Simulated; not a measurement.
# CuS, blende type, relaxed, part 2 of 2

Wanted: the geometry at rest of CuS, blende type (a structure type of another compound, with these elements put in), relaxing the atoms in a fixed cell, and its electronic structure there.

DFT, r2SCAN, collinear spin, plane waves, PAW. Relaxing the atoms in a fixed cell.

**3. The log goes on**

Output, continued:

```text
SCF iter  14: F=-15074.483336 eV  HF=-15074.483336 eV  |F-HF|=4.35e-8  |Δ(HF+E_count)|=   2.04e-8  Δρ=1.75e-6 (↑9.81e-7 ↓1.75e-6)  dr2=2.96e-9  dr2_τ=4.12e-11  dr2_m=7.98e-10  M=-0.000 μB ∫|m|=0.000 μB  β_m=1.20  ethr=2.55e-11  ⟨swp⟩=4.9  Hψ=10037  notcnv=0  κ⁻¹=1.6e-2(r=4)
iter 15 did not close the SCF: its close was put off for a magnetic moment that had not settled (scf_convergence_deferred on its scf_iter line)
SCF iter  15: F=-15074.483336 eV  HF=-15074.483336 eV  |F-HF|=3.08e-8  |Δ(HF+E_count)|=   1.74e-8  Δρ=1.18e-6 (↑1.18e-6 ↓9.54e-7)  dr2=1.35e-9  dr2_τ=1.30e-11  dr2_m=6.03e-10  M=-0.000 μB ∫|m|=0.000 μB  β_m=1.20  ethr=5.92e-12  ⟨swp⟩=4.4  Hψ=9649  notcnv=0  κ⁻¹=5.1e-4(r=5)
iter 16 did not close the SCF: its close was put off for a magnetic moment that had not settled (scf_convergence_deferred on its scf_iter line)
SCF iter  16: F=-15074.483336 eV  HF=-15074.483336 eV  |F-HF|=7.02e-9  |Δ(HF+E_count)|=   2.91e-8  Δρ=1.24e-6 (↑1.24e-6 ↓8.02e-7)  dr2=1.66e-9  dr2_τ=4.46e-12  dr2_m=4.57e-10  M=-0.000 μB ∫|m|=0.000 μB  β_m=1.20  ethr=2.71e-12  ⟨swp⟩=4.5  Hψ=9784  notcnv=0  κ⁻¹=1.1e-4(r=6)
iter 17 did not close the SCF: its close was put off for a magnetic moment that had not settled (scf_convergence_deferred on its scf_iter line)
SCF iter  17: F=-15074.483336 eV  HF=-15074.483336 eV  |F-HF|=5.04e-9  |Δ(HF+E_count)|=   3.28e-9  Δρ=9.18e-7 (↑9.18e-7 ↓6.07e-7)  dr2=6.57e-10  dr2_τ=3.70e-12  dr2_m=3.57e-10  M=-0.000 μB ∫|m|=0.000 μB  β_m=1.20  ethr=2.71e-12  ⟨swp⟩=4.2  Hψ=9140  notcnv=0  κ⁻¹=1.0e-4(r=7)
SCF iter  18: F=-15074.483336 eV  HF=-15074.483336 eV  |F-HF|=1.10e-9  |Δ(HF+E_count)|=   5.93e-9  Δρ=4.75e-7 (↑4.75e-7 ↓2.08e-7)  dr2=2.37e-10  dr2_τ=1.49e-12  dr2_m=4.98e-11  M=-0.000 μB ∫|m|=0.000 μB  ethr=1.31e-12  ⟨swp⟩=4.1  Hψ=9677  notcnv=0
WARN: the starting moments were not kept: the SCF closed with an absolute magnetisation of 1.9e-4 μB, where they sum to 2 μB in size (2 sites). That is at most 0.1 of that sum. Measured as dr2_m measures the in/out step, that magnetisation stands 1.7e-8 eV from none, at or under the dr2_threshold of 1.0e-7 eV: it is no larger than a step whose dr2_m would equal this threshold. The system may hold no moment; this SCF shows only that its start led to no more than that. This SCF took its magnetisation from a saved state (the deck's checkpoint.read, a session's seed or a resume), or from the single point or search that the run made first, and not from the starting moments. Where the run's atoms have moved since that state, how it is taken is a key of its own (checkpoint.density_extrapolation: follow_atoms, where typed, takes the whole of its magnetisation to them with its atoms, but for some exceptions; the density_extrapolation keyword of a session's seed is the same key). To be rid of a resumed run's state, run its deck in a fresh run directory. To be rid of the state of a single point that the run made first, give starting moments in the input or, where a deck that gives them still makes one, type scf.lower_state_search: off. To try another start, run it without that state.
SCF 1 converged in 18 iterations: F = -15074.483336 eV  dr2 = 2.37e-10
relax step   1: F+E_penalty+E_count = -15074.48333633 eV  Δ(F+E_penalty+E_count) = +0.000e0 eV  max|allowed force component| = 1.897e-8 eV/Å  Δτ_max = 0.0000 Å  (18 SCF iters, accepted)
Initial density: handed on by an earlier stage of this run
Initial wavefunctions: those handed on with the density
the translation (0.5, 0.5, 0.5) carries every atom to within crystal.symmetry.tolerance of an atom of its element with the starting moment reversed, but both spin channels are solved: the run starts from a saved state that isn't shown to keep it, or this solve from the single point that its walk made first
iter 1 solved again at ethr=1.00e-12 eV; its pass at ethr=3.10e-3 eV (dr2=2.37e-10 eV) is discarded
SCF iter   1: F=-15074.483336 eV  HF=-15074.483336 eV  |F-HF|=1.10e-9  |Δ(HF+E_count)|=         —  Δρ=4.75e-7 (↑4.75e-7 ↓2.08e-7)  dr2=2.37e-10  dr2_τ=1.49e-12  dr2_m=4.98e-11  M=-0.000 μB ∫|m|=0.000 μB  β_m=1.20  ethr=1.00e-12  ⟨swp⟩=2.5  Hψ=8058  notcnv=0
preconditioner: auto → Kerker (q_TF=auto, 2.493 Å⁻¹)  [metal: Δε(μ)=0.027 eV  Ē_g=9.430 eV  σ=0.100 eV  W_gap=0.07  n_scr=20 (ndim 8)  ℏωp=23.4 eV  f_vac=0.111  D(μ)=4.57/eV (n_scr^D=36)]
spin=Collinear: Kerker preconditioning applied to the charge; magnetization (m = ρ↑ − ρ↓) channel mixes plain (no charge-response kernel on spin).
SCF iter   2: F=-15074.483336 eV  HF=-15074.483336 eV  |F-HF|=9.84e-10  |Δ(HF+E_count)|=  3.40e-10  Δρ=2.96e-7 (↑2.96e-7 ↓2.43e-7)  dr2=5.41e-11  dr2_τ=1.53e-12  dr2_m=4.40e-11  M=-0.000 μB ∫|m|=0.000 μB  ethr=1.00e-12  ⟨swp⟩=5.2  Hψ=7694  notcnv=0
the starting moments were not kept: the SCF closed with an absolute magnetisation of 1.8e-4 μB, where they sum to 2 μB in size (2 sites). That is at most 0.1 of that sum. Measured as dr2_m measures the in/out step, that magnetisation stands 1.5e-8 eV from none, at or under the dr2_threshold of 1.0e-7 eV: it is no larger than a step whose dr2_m would equal this threshold.
SCF 2 converged in 2 iterations: F = -15074.483336 eV  dr2 = 5.41e-11
SCF converged after 2 iterations
Stability not checked: this state was not tested for a lower state beside it, because the mixer in use, unlike msr1, does not test its closes by its own steps (another_mixer; see scf.mixing.algorithm and scf.lower_state_search)
Magnetization: -0.0002 μB (24.9999 up, 25.0001 down)
Absolute magnetization: 0.0002 μB (∫|ρ↑−ρ↓|, with the PAW one-centre terms)
Spin contamination: 0.0000 ħ² per cell (⟨S²⟩ above its minimum at these occupations)
Per-site moments (μB) at R_I (Å): [(-5.511774775426345e-5, 0.9929944512253318), (-3.614014801944311e-5, 0.9929944512253318), (-3.267668062546313e-5, 0.9929944512253318), (-3.2676680625646206e-5, 0.9929944512253318)]
Free energy (F): -15074.483336 eV
Harris-Foulkes:  -15074.483336 eV  (|F-HF|=9.84e-10)
Internal energy: -15074.339740 eV  (E = F + TS)
E sigma→0 (E₀):  -15074.411538 eV
Entropy (-TS):   -0.143596 eV (-35.899 meV/atom)
Fermi energy:    5.271570 eV
--- Per-component energies (eV) ---
  E_band       = -1177.011307
  E_kinetic    = 799.160606
  E_local      = -11801.299826  (includes V_loc(G=0)·N_el)
  E_nonlocal   = 852.980829
  E_hartree    = 5186.486076
  E_xc         = -343.462201
  E_vxc        = -427.005448  (∫ρ·V_xc dr)
  E_paw        = -4579.175797  (= ΣΔE_a)
  E_vpaw       = -999.768505  (= ΣTr[D̂ρ^β])
  E_aug_tail   = 0.000304  (compensation charges beyond the density's cutoff)
  E_vtau       = 25.949194  (kinetic-family band-sum trace: ∫τ·v_τ [+ j·A + Jᵃ·Aᵃ] dr)
  E_ewald      = -5188.207982
  E_core_change = -0.821749  (= ΣΔE_core)
  E_smearing   = -0.143596  (= −TS)
  E_closure    = -0.000000  (closes the sum)
  Σ components = -15074.483336   (vs F -15074.483336, Δ=0.00e0)
--- Forces (eV/Å), atoms counted from 1 ---
  atom   1  Cu    -0.00000000     0.00000000     0.00000000
  atom   2  Cu     0.00000000    -0.00000000     0.00000000
  atom   3  S     -0.00000000     0.00000000     0.00000011
  atom   4  S      0.00000000     0.00000000    -0.00000011
  max |Σ_I F_I| component: 4.34e-19 eV/Å
--- Stress (GPa, compression-positive) ---
      -12.063395       0.000000       0.000000
        0.000000     -12.063395       0.000000
        0.000000       0.000000     -12.229334
  P = ⅓ Tr σ = -12.1187 GPa (-121.187 kbar)
--- Band table (eV; the first three rows and the last of 60) ---
  k-point 0 ↑: bands = ["-110.4749", "-110.4748", "-66.2998", "-66.2998", "-66.2997", "-66.2997", "-66.2990", "-66.2987", "-7.9521", "-6.9955", "0.6941", "1.9011", "1.9021", "1.9021", "2.3181", "2.3181", "3.2227", "3.2243", "3.3166", "3.3462", "3.5258", "4.1470", "4.1470", "6.1695", "6.1704", "6.1704", "8.2508", "9.8431", "10.6895", "12.8933", "12.8933", "12.8952"]
  k-point 1 ↑: bands = ["-110.4749", "-110.4748", "-66.2998", "-66.2998", "-66.2997", "-66.2997", "-66.2989", "-66.2987", "-7.8277", "-7.1540", "0.8645", "1.7191", "1.9388", "1.9388", "2.2185", "2.2185", "3.1644", "3.1948", "3.2407", "3.3280", "3.9524", "4.4362", "4.4362", "5.5157", "5.8341", "5.8341", "9.2416", "10.1165", "10.8583", "12.2112", "13.4292", "13.4292"]
  k-point 2 ↑: bands = ["-110.4749", "-110.4748", "-66.2998", "-66.2998", "-66.2998", "-66.2998", "-66.2989", "-66.2988", "-7.5076", "-7.5076", "1.2850", "1.2850", "2.0512", "2.0512", "2.0512", "2.0512", "3.1416", "3.1416", "3.2843", "3.2843", "4.6599", "4.6600", "5.1113", "5.1113", "5.1114", "5.1114", "10.4729", "10.4729", "11.1672", "11.1672", "14.7833", "14.7833"]
  k-point 29 ↓: bands = ["-110.4749", "-110.4749", "-66.3000", "-66.3000", "-66.3000", "-66.3000", "-66.2989", "-66.2989", "-6.9902", "-6.9902", "1.3437", "1.3437", "1.5320", "1.5320", "2.3222", "2.3222", "3.1895", "3.1895", "3.3991", "3.3991", "3.5538", "3.5538", "3.6183", "3.6183", "4.3345", "4.3345", "11.7763", "11.7763", "12.2837", "12.2837", "14.1408", "14.1408"]
--- Relaxed structure (1 steps of the walk, 1 accepted, 0 SCFs on fresh bases) ---
  F+E_penalty+E_count = -15074.48333633 eV   max|allowed force component| = 1.897e-8 eV/Å
  atoms:
    - { symbol: Cu, position: [0.0, 0.0, 0.0] }
    - { symbol: Cu, position: [0.5, 0.5, 0.5] }
    - { symbol: S, position: [0.5, 0.0, 0.25] }
    - { symbol: S, position: [0.0, 0.5, 0.7500000000000001] }
--- Löwdin populations: 4 sites ---
  site symbol       q [e]    m [muB]
     0     Cu     18.2045    -0.0000
     1     Cu     18.2045    -0.0000
     2      S      6.6457    -0.0001
     3      S      6.6457    -0.0001
  spilling = 0.005993 (of n_electrons = 50.000000)
--- Bader charges: 4 sites ---
  site symbol  charge [e]  shift [e]    m [muB]
     0     Cu      0.6954     0.0015    -0.0001
     1     Cu      0.6954     0.0015     0.0000
     2      S     -0.6954     0.0015     0.0000
     3      S     -0.6954     0.0015     0.0000
  estimated error of the sums over rays = 2.6e-4 e
```

Run time: 73 s. Hardware: 2 threads of Arm Neoverse V2, shared host; peak memory 0.63 GiB.

Symmetry fixes every atom, so the forces vanish and nothing can move.

**4. Density of states**

States per cell by energy window, from dos.tsv and pdos.tsv (tetrahedra; eV from the Fermi level):

```
from    to  total  Cu d   S p
-4.5  -4.0   3.30  0.47  2.21
-4.0  -3.5   1.08  0.38  0.60
-3.5  -3.0   7.18  3.80  3.25
-3.0  -2.5   0.46  0.21  0.24
-2.5  -2.0   3.98  3.93  0.02
-2.0  -1.5   6.49  6.16  0.19
-1.5  -1.0   2.21  1.53  0.55
-1.0  -0.5   2.84  1.50  1.21
-0.5   0.0   2.50  1.08  1.31
 0.0   0.5   1.66  0.63  0.98
 0.5   1.0   0.32  0.11  0.20
 1.0   1.5   0.00  0.00  0.00
 1.5   2.0   0.00  0.00  0.00
 2.0   2.5   0.00  0.00  0.00
 2.5   3.0   0.00  0.00  0.00
 3.0   3.5   0.00  0.00  0.00
```

**5. Charges**

Gathered by element (positive charge: electrons given up): Löwdin charges also hold the electrons that the projection spills.

```
element  atoms  Bader charge (e)  Bader volume (Å³)  Löwdin charge (e)
     Cu      2             +0.70               15.3              +0.80
      S      2             -0.70               27.7              -0.65
```

Löwdin charges rest on a small set of atomic orbitals that misses 0.6 % of the electrons, so they need not add up to the cell's charge and can differ from Bader's even in sign.

**6. Fields in real space**

Maps in the plane spanned by b and c at height 0.500 along a (axes of the input's cell), one cell: b runs left to right (12 points from zero), c bottom to top (17 points), 90° apart. These are the smooth PAW fields, not the true ones near the nuclei.

Valence density. Ten steps from '0' (0.01 e/Å³) to '9' (54.10 e/Å³), finer at the low end (step k begins (100^(k/10) - 1)/99 of the way up):
```
000000000000
000000000000
000000000000
000000000000
000000000000
000001210000
000024642000
000037973000
000137973100
111124642111
221111211112
122100000122
012100000121
221100000112
211000000011
110000000001
000000000000
```

ELF. Ten even steps from '0' (0.00) to '9' (0.88):
```
210000000001
000000000000
000000000000
000001110000
000011111000
000111211100
011113431111
331126962113
774126962147
998212421289
899711211799
059941114995
029962126992
479851015897
998730003789
887410001478
553100000135
```

Atoms within 0.2 Å of the plane, in fractions of b and c: Cu at (0.50, 0.50), S at (0.00, 0.25).

Along short contacts, where the density is least:

```
contact  length (Å)  minimum at (fraction)  density (e/Å³)   ELF
 Cu1–S3       2.407                   0.45           0.420  0.25
```

**7. Outcome**

This closing draws on all 2 parts.

```
                                                 quantity                value
                                                    moves                    0
                                            energy gained         0.0 meV/atom
                                             largest move               0.00 Å
                     space group (0.01 Å), before / after        F-43m / F-43m
                          pressure left in the fixed cell            -12.1 GPa
                                                character                metal
density of states, mean within 0.25 eV of the Fermi level  4.6 per eV per cell
                                            Bader charges  Cu +0.70, S -0.70 e
                                                  moments                 none
```

**Reading.** In the fixed cell the atoms end where they began within the cell. The fixed cell still holds a mean pressure of -12.1 GPa, so it would shrink if let free. With 8 symmetry operations imposed, the end may be a saddle point towards distortions that break them. Bands cross the Fermi level: a metal; within 0.25 eV of the Fermi level the density of states averages 4.6 per eV per cell, mostly S p (57 %) and Cu d (39 %). Cu loses most charge (+0.70 e on average) and S gains most (-0.70 e). The spin density vanishes in this state.

Caveats: the SCF threshold is loose for a stress.
